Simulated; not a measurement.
The calculation used DFT PBE, scalar-relativistic, plane waves, PAW. Settings: cutoff 420 eV, Γ-centred meshes spaced at most about 0.3 Å⁻¹, and about 0.25 Å⁻¹ or finer for metals (2π included), Gaussian smearing. Spin is collinear in cells that carry moments; the others ran without spin or lost their moments.

Each guess is relaxed in cell and atoms at zero pressure, on a coarse mesh first where it starts far from rest and then on a converged one. The steps can't lower the symmetry of the start, but it can rise. Energies are static (0 K, no zero-point motion).

Two unrelaxed guesses for YF₄:

Guess 1.

```cif
data_structure
_symmetry_space_group_name_H-M 'Pm-3m'
_symmetry_Int_Tables_number 221
_cell_length_a 4.0294
_cell_length_b 4.0294
_cell_length_c 4.0294
_cell_angle_alpha 90.000
_cell_angle_beta 90.000
_cell_angle_gamma 90.000
_cell_volume 65.42
loop_
_atom_site_label
_atom_site_type_symbol
_atom_site_symmetry_multiplicity
_atom_site_Wyckoff_symbol
_atom_site_fract_x
_atom_site_fract_y
_atom_site_fract_z
_atom_site_occupancy
Y1 Y 1 a 0.00000 0.00000 0.00000 1
F1 F 1 b 0.50000 0.50000 0.50000 1
F2 F 3 c 0.00000 0.50000 0.50000 1
```

Guess 2.

```cif
data_structure
_symmetry_space_group_name_H-M 'F-43m'
_symmetry_Int_Tables_number 216
_cell_length_a 6.5072
_cell_length_b 6.5072
_cell_length_c 6.5072
_cell_angle_alpha 90.000
_cell_angle_beta 90.000
_cell_angle_gamma 90.000
_cell_volume 275.53
loop_
_atom_site_label
_atom_site_type_symbol
_atom_site_symmetry_multiplicity
_atom_site_Wyckoff_symbol
_atom_site_fract_x
_atom_site_fract_y
_atom_site_fract_z
_atom_site_occupancy
Y1 Y 4 c 0.25000 0.25000 0.25000 1
F1 F 16 e 0.07790 0.42210 0.07790 1
```

Problem. Do they relax into the same structure? If not, which is lower?

Solution. No. Guess 2 ends lower, by 0.89 eV/atom. Guess 1: Pm-3m at 13.1 Å³/atom → Pm-3m at 12.9 Å³/atom; Guess 2: F-43m at 13.8 Å³/atom → F-43m at 38.2 Å³/atom. Counting F atoms around Y (those within 1.25 times the shortest such distance or 1.15 times the sum of covalent radii; a plus sign parts nearer from farther groups), the end of guess 1 has Y 12+8 and the end of guess 2 has Y 4. End of guess 1. Conventional cell: a = 4.013 Å. Y has 12 F at 2.84 Å and 8 F at 3.48 Å; F on a site of symmetry 4/mmm is surrounded by 2 F at 2.01 Å, 4 Y at 2.84 Å and 8 F at 2.84 Å; F on a site of symmetry m-3m has 6 F at 2.01 Å (long contacts). End of guess 2. Conventional cell: a = 9.144 Å. Y has 4 F at 2.06 Å; around F lies 1 Y at 2.06 Å.

Ends held by symmetry can be saddle points. Neither end is the lowest form computed: that has space group Im-3m (No. 229) and lies 0.50 eV/atom below the better end. Weakly bound directions are ill-defined at this level, which has no dispersion term (F-43m), and this can change margins and order among such cells. In F-43m an odd number of electrons in the primitive cell allows no gap without spin; a larger cell or a magnetic state could open one. A magnetic state wasn't ruled out in cells without spin, among them F-43m. Another magnetic order may lie lower. Some structure types and database cells were kept out of the candidates from the start, so a known form may be missing.
